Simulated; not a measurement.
Theory: DFT PBE, scalar-relativistic, plane waves, PAW. Settings: cutoff 420 eV, Γ-centred meshes spaced at most about 0.3 Å⁻¹, and about 0.25 Å⁻¹ or finer for metals (2π included), Gaussian smearing. Spin is collinear.

All energies are static (0 K, no zero-point motion).

Question: Which of these relaxed structures of FeSb is the lowest in energy?
A.
(parallel moments up to 2.2 μB)
Space group P6/mmm (No. 191). a = 5.418 Å, b = 5.418 Å, c = 4.372 Å, α = 90.00°, β = 90.00°, γ = 120.00°
| atom | site | symmetry | x | y | z |
| --- | --- | --- | --- | --- | --- |
| Fe | 3f | mmm | 0.5000 | 0.0000 | 0.0000 |
| Sb | 2d | -6m2 | 0.3333 | 0.6667 | 0.5000 |
| Sb | 1a | 6/mmm | 0.0000 | 0.0000 | 0.0000 |

B.
(opposed moments near 1.7 μB)
Space group Cmcm (No. 63). a = 4.048 Å, b = 6.937 Å, c = 5.047 Å, α = 90.00°, β = 90.00°, γ = 90.00°
```csv
atom,site,symmetry,x,y,z
Fe,4a,2/m..,0.0000,0.0000,0.0000
Sb,4c,m2m,0.5000,0.1653,0.7500
```

Answer: B. The other, A, lies 130 meV/atom higher. Forms: B Cmcm; A CoSn type, P6/mmm. Counting Sb atoms around Fe (those within 1.25 times the shortest such distance or 1.15 times the sum of covalent radii): B has Fe 6; A has Fe 6. Both come from invented guesses.

Spin–orbit coupling, which can matter for Sb, is left out. The magnetic state reached may not be the lowest. Cells relaxed within their symmetry can be saddle points. Some candidate types were left out of the draw beforehand, so a known form may be missing.
